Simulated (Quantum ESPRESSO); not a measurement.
CuO under changes of volume

One of the cells (12.605 Å³/atom); the others are scaled copies at fixed shape and fractional positions:

```xyz
2
Lattice="0.0000 2.3273 2.3273 2.3273 0.0000 2.3273 2.3273 2.3273 0.0000" Properties=species:S:1:pos:R:3 pbc="T T T"
Cu    0.0000    0.0000    0.0000
O     1.1636    1.1636    1.1636
```

Measurements of this composition are mostly on another form, of space group No. 15.

| Item | Value |
| --- | --- |
| Program | Quantum ESPRESSO 7.5 |
| Functional | PBE |
| Potentials or basis | SSSP 1.3 efficiency PBE |
| Cutoff | 748 eV |
| Density cutoff | 5987 eV |
| k mesh | 10 × 10 × 10 |
| Occupations | fermi-dirac, width 0.05 eV |
| Spin | no spin polarisation |

```tsv
volume (Å³/atom)	energy over the lowest point (meV/atom)	pressure (GPa)
11.848	0.00	-3.2
12.100	6.59	-5.7
12.353	16.88	-7.9
12.605	30.38	-9.8
12.857	46.77	-11.5
13.109	?	?
13.361	86.82	-14.4
```

Task: What does the run at 13.109 Å³/atom give?

Result: Energy over the lowest point 65.67 meV/atom; pressure -13.0 GPa.

Worked out: A Birch-Murnaghan fit of order 3 (a polynomial in V^(-2/3)) to the other rows has its minimum at 11.59 Å³/atom, just outside them, with B0 = V·E''(V) = 138 GPa and B' = 4.6. It gives 65.67 meV/atom at 13.109 Å³/atom, against the run's 65.67, and -dE/dV = -12.8 GPa, against -13.0.

Energies are extrapolated to zero smearing.

Caveats: an odd number of electrons without spin polarisation forces a metal; a magnetic or distorted state may lie lower; the run has no spin polarisation.

Timing: 7 timed runs behind this (PBE single point; inputs of 2 atoms) took 15 to 17 s of wall time each (median 16 s), on one thread of Arm Neoverse V2. Launch command: `OMP_NUM_THREADS=1 pw.x -in pw.in > pw.out`. The hosts were shared with other jobs.
